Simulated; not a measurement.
# Ru: what a guessed cell relaxes into, part 2 of 2

Aim: relax a trial structure of Ru and see where it ends.

DFT PBE, scalar-relativistic, plane waves, PAW. The steps go on from the part before.

## Step 5: Spin check on a coarse mesh

Input file input.yaml:

```yaml
crystal:
  lattice:
    - [4.609294084, 0.0, 0.0]
    - [-2.304647042, 3.9917657703, 0.0]
    - [0.0, 0.0, 2.7587482127]
  atoms:
    - { symbol: Ru, position: [0.0, 0.5, 0.6666666667], spin: 1.0 }
    - { symbol: Ru, position: [0.5, 0.5, 0.3333333333], spin: 1.0 }
    - { symbol: Ru, position: [0.5, 0.0, 0.0], spin: 1.0 }
basis:
  ecutwfc: 420
kpoints:
  mp_grid: { grid: [6, 6, 6] }
hamiltonian:
  xc: pbe
scf:
  occupations: { method: gaussian, width: 0.1 }
  lower_state_search: "off"
output:
  forces: true
  stress: true
  eigenvalues: true
  populations: true
magnetization:
  spin_polarized: true
```

On the command line:

```sh
dft run input.yaml --threads 1 --pin off --max-ram 2560MiB --backend cpu --events-out ev --progress --plain --runs-dir out
```

Standard output, shortened:

```text
[...]
SCF converged after 19 iterations
Magnetization: -0.0000 μB (24.0000 up, 24.0000 down)
Absolute magnetization: 0.0000 μB (∫|ρ↑−ρ↓|, with the PAW one-centre terms)
Spin contamination: 0.0000 ħ² per cell (⟨S²⟩ above its minimum at these occupations)
Per-site moments (μB) at R_I (Å): [(-3.6296064929253053e-6, 1.0235512707786871), (-3.629606493030585e-6, 1.0235512707786871), (-3.6296064929598465e-6, 1.0235512707786871)]
Free energy (F): -17633.309439 eV
[...]
E sigma→0 (E₀):  -17633.295907 eV
Entropy (-TS):   -0.027064 eV (-9.021 meV/atom)
Fermi energy:    17.851232 eV
[...]
--- Forces (eV/Å), atoms counted from 1 ---
  atom   1  Ru     0.00000000    -0.00000000    -0.00000000
  atom   2  Ru     0.00000000    -0.00000000     0.00000000
  atom   3  Ru     0.00000000    -0.00000000     0.00000000
[...]
--- Stress (GPa, compression-positive) ---
       -0.311250      -0.000000       0.000000
       -0.000000      -0.311250      -0.000000
       -0.000000       0.000000      -0.072797
  P = ⅓ Tr σ = -0.2318 GPa (-2.318 kbar)
--- Band table (eV; the first three rows and the last of 56) ---
[...]
--- Löwdin populations: 3 sites ---
  site symbol       q [e]    m [muB]
     0     Ru     15.9285    -0.0000
     1     Ru     15.9285    -0.0000
     2     Ru     15.9285    -0.0000
  spilling = 0.004471 (of n_electrons = 48.000000)
```

Run time: 23 s. Hardware: 1 thread of Arm Neoverse V1, shared host; peak memory 0.35 GiB.

By site:

```
atom  Löwdin electrons
 Ru1             15.93
 Ru2             15.93
 Ru3             15.93
```

The Löwdin counts miss 0.21 of the 48 electrons, which the atomic orbitals do not span, so they are no charges.

The same cell is solved with trial moments on Ru. The largest site moment that stays is 0.00 μB and the cell's total 0.00 μB. The workflow keeps spin only above 0.25 μB on a site, so the next run goes without spin.

## Step 6: Full relaxation

The end of the coarse run is made exact in the group found at a tolerance of 0.06 Å and reduced to its primitive cell.

Input file input.yaml:

```yaml
crystal:
  lattice:
    - [4.609294084, 0.0, 0.0]
    - [-2.304647042, 3.9917657703, 0.0]
    - [0.0, 0.0, 2.7587482127]
  atoms:
    - { symbol: Ru, position: [0.0, 0.5, 0.6666666667] }
    - { symbol: Ru, position: [0.5, 0.5, 0.3333333333] }
    - { symbol: Ru, position: [0.5, 0.0, 0.0] }
basis:
  ecutwfc: 420
kpoints:
  mp_grid: { grid: [12, 12, 16] }
hamiltonian:
  xc: pbe
scf:
  occupations: { method: gaussian, width: 0.1 }
output:
  forces: true
  stress: true
  eigenvalues: true
  write_density: true
  write_potential: true
  elf: true
  volumetric_format: npy
relax:
  adjacent_minimum: "off"
  f_tol: 0.01
  max_steps: 80
  cell: { stress_tol: 0.05 }
```

On the command line:

```sh
dft run input.yaml --threads 1 --pin off --max-ram 2560MiB --backend cpu --events-out ev --progress --plain --runs-dir out
```

Standard output, shortened:

```text
Warning: RAYON_NUM_THREADS=1 ignored (pool sized by the plan → 1); use --threads N
[...]
[... 3 set-up lines as earlier in the session ...]
[...]
Crystal: 3 atoms, lattice volume = 50.759 Å³
Basis set: ecut = 420 eV, 975 PW (Γ), exchange–correlation on 64×64×40 points (8 copies of the dense FFT grid, shifted against one another)
Bands: 29, of which v1, the nominal top of the filled ones, is band 24 counted from 1 (23 counted from 0)
[... 1 set-up line as earlier in the session ...]
Space group: P6222 (ITA 180), of the structure as read, at distance tolerance 3.7e-5 Å
k-points: 171 of 2304 (time reversal used)
[...]
SCF iter   1: F=—  HF=-17633.362096 eV  |F-HF|=—  |Δ(HF+E_count)|=         —  Δρ=1.17e-2  dr2=2.76e-2  ethr=1.77e-3  ⟨swp⟩=5.6  Hψ=18259  notcnv=0
[...]
  atom   3  Ru     0.00000000     0.00000000     0.00000000
[...]
--- Stress (GPa, compression-positive) ---
        0.003729       0.000000      -0.000000
        0.000000       0.003729       0.000000
        0.000000       0.000000       0.000681
  P = ⅓ Tr σ = 0.0027 GPa (0.027 kbar)
--- Band table (eV; the first three rows and the last of 171) ---
[...]
--- Relaxed structure (4 steps of the walk, 4 accepted, 1 SCFs on fresh bases) ---
  F+E_penalty+E_count = -17633.36042591 eV   max|allowed force component| = 5.474e-17 eV/Å   (the final SCF, on the basis selected at the relaxed cell)
  cell:  # Å, volume = 50.6339 Å³
    - [4.622609663292029, 0.0, -4.795137390868213e-34]
    - [-2.3113048316460145, 4.003297400190328, 7.934516422272112e-34]
    - [-3.826638516458178e-34, 5.739957774687267e-34, 2.73612507768474]
  atoms:
    - { symbol: Ru, position: [7.39369299231574e-36, 0.49999999999999994, 0.6666666666666666] }
    - { symbol: Ru, position: [0.49999999999999994, 0.49999999999999994, 0.3333333333333333] }
    - { symbol: Ru, position: [0.49999999999999994, 1.541241787542939e-35, 1.163528888163325e-34] }
```

Run time: 2.2 min. Hardware: 1 thread of Arm Neoverse V1, shared host; peak memory 0.49 GiB.

Step by step:

| step | E - E(step 1) (eV/cell) | largest force component (eV/Å) | pressure (GPa) | volume (Å³) |
| --- | --- | --- | --- | --- |
| 1 | 0.0000 | 0.0000 | -0.51 | 50.76 |
| 2 | -0.0021 | 0.0000 | 0.91 | 50.43 |
| 3 | -0.0026 | 0.0000 | 0.03 | 50.63 |
| 4 | -0.0026 | 0.0000 | 0.00 | 50.63 |
| 5 | -0.0026 | 0.0000 | 0.00 | 50.63 |

Step 1 is the start. Step 5 repeats the geometry before it on a plane-wave basis chosen anew for that cell, so its energy need not be comparable with the rows above.

|  | before | after | change |
| --- | --- | --- | --- |
| a (Å) | 4.609 | 4.623 | +0.3 % |
| b (Å) | 4.609 | 4.623 | +0.3 % |
| c (Å) | 2.759 | 2.736 | -0.8 % |
| volume (Å³/atom) | 16.92 | 16.88 | -0.2 % |
| shortest distance (Å) | 2.481 | 2.485 | +0.1 % |
| space group (0.01 Å) | P6_222 | P6_222 | same |

The run keeps the 12 symmetry operations of the start, so it could not have lowered the symmetry.

Density in a lattice plane of the grid's cell (edges 4.62 and 2.74 Å, at 0.500 of the third edge), which holds Ru.

Ten even steps from ' ' (0.27 e/Å³) to '@' (10.08 e/Å³):
```
--::..                                      ..::
****==::                                  ::==**
@@%%##==..                              ..==##%%
@@@@##==..                              ..==##@@
@@%%**==..          ..::--::..          ..==**%%
##**==::          ::==**##**==::          ::==**
--::..          ..==**%%@@%%**==..          ..::
                ..==##@@@@@@##==..              
                ..==##%%@@%%##==..              
                  ::==******==::                
                    ..::--::..                  
                                                
```
Columns run along the first of these edges and rows up along the second, over one cell in 24 and 12 even steps from the bottom left corner. Atoms in the plane (fractional): Ru at (0.00, 0.67), Ru at (0.50, 0.33).

ELF in the same plane.

Ten even steps from '0' (0.18) to '9' (0.67):
```
886300011111111111000368
999730012222222221003799
469951022211111222015996
039962122123332122126993
469952222367876322225996
999742324799999742324799
876322225996469952222367
332122126993039962122123
111222015996469951022211
222221003799999730012222
111111000368886300011111
321000100012321000100012
```
Columns run along the first of these edges and rows up along the second, over one cell in 24 and 12 even steps from the bottom left corner. Atoms in the plane (fractional): Ru at (0.00, 0.67), Ru at (0.50, 0.33).

Both are smooth fields of the valence electrons: close to the nuclei they are not physical.

## Step 7: A further run, with the input changed

Edit input.yaml of step 6 so:

```diff
@@ -16,11 +16,7 @@
 scf:
-  occupations: { method: gaussian, width: 0.1 }
+  max_iter: 60
 output:
   forces: true
+  eigenvalues: true
   stress: true
-  eigenvalues: true
-  write_density: true
-  write_potential: true
-  elf: true
-  volumetric_format: npy
 relax:
```

On the command line:

```sh
dft run input.yaml --threads 1 --pin off --max-ram 2560MiB --backend cpu --events-out ev --progress --plain --runs-dir out
```

Standard output:

```text
Error: YAML parse error: `scf.occupations.method` is required: fixed only where the cell keeps a band gap throughout the run, explicit beside scf.occupations.values (under evaluate: without them), else a smearing such as fermi_dirac (scf.occupations.width is optional; its entry in the input reference gives the default)
```

Wall time 0.02 s (1 thread of Arm Neoverse V1, shared host); peak memory 0.022 GiB.

## Step 8: Reading the log

The run ended at the input check. The line that matters: «`scf.occupations.method` is required: fixed only where the cell keeps a band gap throughout the run, explicit beside scf.occupations.values (under evaluate: without them) ...»

Look at the input: scf.occupations.method is missing; scf.occupations.width is missing. The input leaves out something that has no default.

Remedy: set scf.occupations.method to gaussian and scf.occupations.width to 0.1.

## Step 9: What came out

The summary covers parts 1 to 2. Changes of volume or cell count from the first structure of part 1.

```
                              quantity                                                                       value
symmetry at the end (tolerance 0.05 Å)                                                space group P6_222 (No. 180)
                     conventional cell  a = 4.623 Å, b = 4.623 Å, c = 2.736 Å, α = 90.00°, β = 90.00°, γ = 120.00°
                                volume                                                               16.88 Å³/atom
        energy over the standard state                                                               +0.91 eV/atom
                       gap on the mesh                                                                none (metal)
```

What this shows: The space group P6_222 (No. 180) is kept, and the volume per atom shrinks by 49.0 % from the first guess. It lies above the element's standard state, so it is metastable at best. No finished test with a distortion of lower symmetry is shown, so the end may be a saddle point. Other magnetic orders were not searched.
